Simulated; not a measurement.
These are results of DFT PBE, scalar-relativistic, plane waves, PAW, and for the lanthanide a 4f-in-core norm-conserving potential, not measurements. All cells share a 660 eV cutoff and Γ-centred k meshes spaced at most about 0.3 Å⁻¹ (about 0.25 or finer for metals, 2π included). No spin polarisation in the final relaxations.

These are static total energies at zero pressure. All come from trial cells, and lower structures may exist.

Question: These unrelaxed guesses for NdBAu2 are each relaxed within their symmetry. Order them by the energy at which they end, lowest first.
1.

Space group P4/mmm (No. 123). a = 4.193 Å, b = 4.193 Å, c = 4.134 Å, α = 90.00°, β = 90.00°, γ = 90.00°
| atom | site | symmetry | x | y | z |
| --- | --- | --- | --- | --- | --- |
| Nd | 1c | 4/mmm | 0.5000 | 0.5000 | 0.0000 |
| B | 1a | 4/mmm | 0.0000 | 0.0000 | 0.0000 |
| Au | 2e | mmm. | 0.0000 | 0.5000 | 0.5000 |

2.

Space group P4/nmm:1 (No. 129). a = 4.057 Å, b = 4.057 Å, c = 8.637 Å, α = 90.00°, β = 90.00°, γ = 90.00°
```csv
atom,site,symmetry,x,y,z
Nd,2c,4mm,0.0000,0.5000,0.7405
B,2b,-4m2,0.5000,0.5000,0.5000
Au,2a,-4m2,0.5000,0.5000,0.0000
Au,2c,4mm,0.0000,0.5000,0.3598
```

3.

Space group P-3m1 (No. 164). a = 3.556 Å, b = 3.556 Å, c = 6.195 Å, α = 90.00°, β = 90.00°, γ = 120.00°
| atom | site | symmetry | x | y | z |
| --- | --- | --- | --- | --- | --- |
| Nd | 1a | -3m. | 0.0000 | 0.0000 | 0.0000 |
| B | 1b | -3m. | 0.0000 | 0.0000 | 0.5000 |
| Au | 2d | 3m. | 0.3333 | 0.6667 | 0.2247 |

4.

Space group P6/mmm (No. 191). a = 4.117 Å, b = 4.117 Å, c = 5.189 Å, α = 90.00°, β = 90.00°, γ = 120.00°
```
atom  site  symmetry       x       y       z
  Nd    1b     6/mmm  0.0000  0.0000  0.5000
   B    1a     6/mmm  0.0000  0.0000  0.0000
  Au    2c      -6m2  0.3333  0.6667  0.0000
```

Answer: 2 (ends in P4/nmm, 0 meV/atom), 3 (ends in P-3m1, 245 meV/atom), 4 (ends in P6/mmm, 0.44 eV/atom), 1 (ends in P4/mmm, 0.45 eV/atom).

The k mesh leaves some 4 meV/atom of noise in the energy of each metallic cell. Spin–orbit coupling, which can matter for Au, is left out. Cells relaxed within their symmetry can be saddle points. Some types were kept out of the candidates beforehand, so the set may lack a known form.

The lanthanide is trivalent by construction, without f bands, f moments or other valences.

Time and hardware: 4 of the runs behind this (PBE cell relaxation; inputs of 4 to 8 atoms) took 1.9 to 13 min of wall time each, on one thread of Arm Neoverse V1. Launch command: `dft run input.yaml --threads 1 --pin off --max-ram 2560MiB --backend cpu --events-out ev --progress --plain --runs-dir out`. The hosts were shared, and the program was a development build.
